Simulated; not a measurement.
All numbers below come from DFT PBE, scalar-relativistic, plane waves, PAW. Settings: cutoff 420 eV, Γ-centred meshes spaced at most about 0.3 Å⁻¹ (2π included), Gaussian smearing. No spin polarisation.

These are static total energies at zero pressure.

Task: Which of these relaxed structures of CaBe2O3 is the lowest in energy?
A.

```
Ca Be O
1.0
     3.34385    0.00000    0.00000
     0.00000    3.34385    0.00000
     0.00000    0.00000    6.49232
Ca Be O
1 2 3
Direct
  0.00000 0.00000 0.59397
  0.50000 0.50000 0.88374
  0.00000 0.00000 0.99833
  0.50000 0.00000 0.95821
  0.00000 0.50000 0.95821
  0.50000 0.50000 0.60755
```

B.

```
Ca Be O
1.0
     2.61024    1.50702    3.93044
    -2.61024    1.50702    3.93044
     0.00000   -3.01405    3.93044
Ca Be O
1 2 3
Direct
  0.00000 0.00000 0.00000
  0.80336 0.80336 0.80336
  0.19664 0.19664 0.19664
  0.00000 0.00000 0.50000
  0.50000 0.00000 0.00000
  0.00000 0.50000 0.00000
```

C.

```
Ca Be O
1.0
     2.38946   -4.22689    0.00000
     2.38946    4.22689    0.00000
     0.00000    0.00000    2.64503
Ca Be O
1 2 3
Direct
  0.50000 0.50000 0.00000
  0.17962 0.82038 0.00000
  0.82038 0.17962 0.00000
  0.00000 0.00000 0.00000
  0.50000 0.00000 0.50000
  0.00000 0.50000 0.50000
```

D.

```
Ca Be O
1.0
     4.87686    0.00000    0.00000
    -2.43843    4.22349    0.00000
     0.00000    0.00000    2.48828
Ca Be O
1 2 3
Cartesian
  0.0000 0.0000 0.0000
  0.0000 2.8157 0.0000
  2.4384 1.4078 0.0000
  2.4384 0.0000 1.2441
  1.2192 2.1117 1.2441
  -1.2192 2.1117 1.2441
```

Result: A. The next of these, B, lies 56 meV/atom higher. Forms: A P4mm; B R-3m; C Cmmm; D P6/mmm. Counting O atoms around Be and Ca (those within 1.25 times the shortest such distance or 1.15 times the sum of covalent radii; a plus sign parts nearer from farther groups; a slash parts the counts of unlike sites): A has Ca 4+4, Be 4/5; B has Ca 6, Be 3; C has Ca 2+8, Be 1+4; D has Ca 12, Be 6. All come from invented guesses.

No dispersion correction is applied, so the spacing and binding between layers, chains or molecules are poorly described (P4mm), and this can change margins and order among such cells. Cells relaxed within their symmetry can be saddle points. Some structure types and database cells were kept out of the candidates from the start, so a known form may be missing.
